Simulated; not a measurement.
**Two states of Fe₃Pb₄ClO₇**

```yaml
crystal:
  lattice:
    - [4.00169, -0.00754, -0.00773]
    - [-0.00754, 3.91901, 0.00661]
    - [-0.03019, 0.02581, 15.28467]
  atoms:
    - { symbol: Pb, position: [0.00034, 0.00401, 0.00036] }
    - { symbol: Pb, position: [0.00852, 0.99140, 0.23512] }
    - { symbol: Pb, position: [0.99808, 0.00604, 0.50306] }
    - { symbol: Pb, position: [0.99378, 0.00190, 0.74215] }
    - { symbol: Fe, position: [0.50701, 0.49961, 0.36557] }
    - { symbol: Fe, position: [0.50521, 0.50414, 0.61777] }
    - { symbol: Fe, position: [0.49508, 0.49516, 0.87379] }
    - { symbol: O, position: [0.99847, 0.50804, 0.33721] }
    - { symbol: O, position: [0.49884, 0.50234, 0.47677] }
    - { symbol: O, position: [0.50436, 0.00423, 0.60287] }
    - { symbol: O, position: [0.01242, 0.49997, 0.60559] }
    - { symbol: O, position: [0.49986, 0.49965, 0.74682] }
    - { symbol: O, position: [0.49134, 0.99724, 0.91519] }
    - { symbol: O, position: [0.99538, 0.50042, 0.91275] }
    - { symbol: Cl, position: [0.49495, 0.49820, 0.12073] }
```

Level: PBE; 420 eV; 5×5×2 Γ-centred mesh; fermi-dirac occupations (width 0.1 eV); the program, fixed geometry. The cell carries a charge of -2 e on a uniform background.

State A: Fe5 up, Fe6 down, Fe7 up (collinear spin). State B: Fe5 up, Fe6 down, Fe7 down (collinear spin).

Problem. Which state is lower, and how do they differ?

Solution. State A is lower by 3.7 meV an atom at zero smearing. So small a gap isn't resolved on this mesh where a state is a metal.

| state | free energy (meV/atom) | largest moment in a small sphere (μB) | net moment (μB/cell) | gap on mesh (eV) | pressure (GPa) | largest force (eV/Å) |
| --- | --- | --- | --- | --- | --- | --- |
| A | 0.0 | 3.17 | 3.80 | metal | n/a | 2.63 |
| B | 3.9 | 3.20 | 3.91 | metal | n/a | 2.62 |

Origin: a cell with a point defect, so it need not be a known compound. Caveats: semilocal functionals often miss the gap of such magnets; the k mesh is coarse if the cell is a metal; atoms or cell far from equilibrium; charged cell with a uniform background.

Time and hardware: of two timed runs behind this (inputs of 15 atoms), the shorter needed 4.2 min of wall time and the longer 5.5 min, on 2 threads (processor not recorded). The program was a development build.
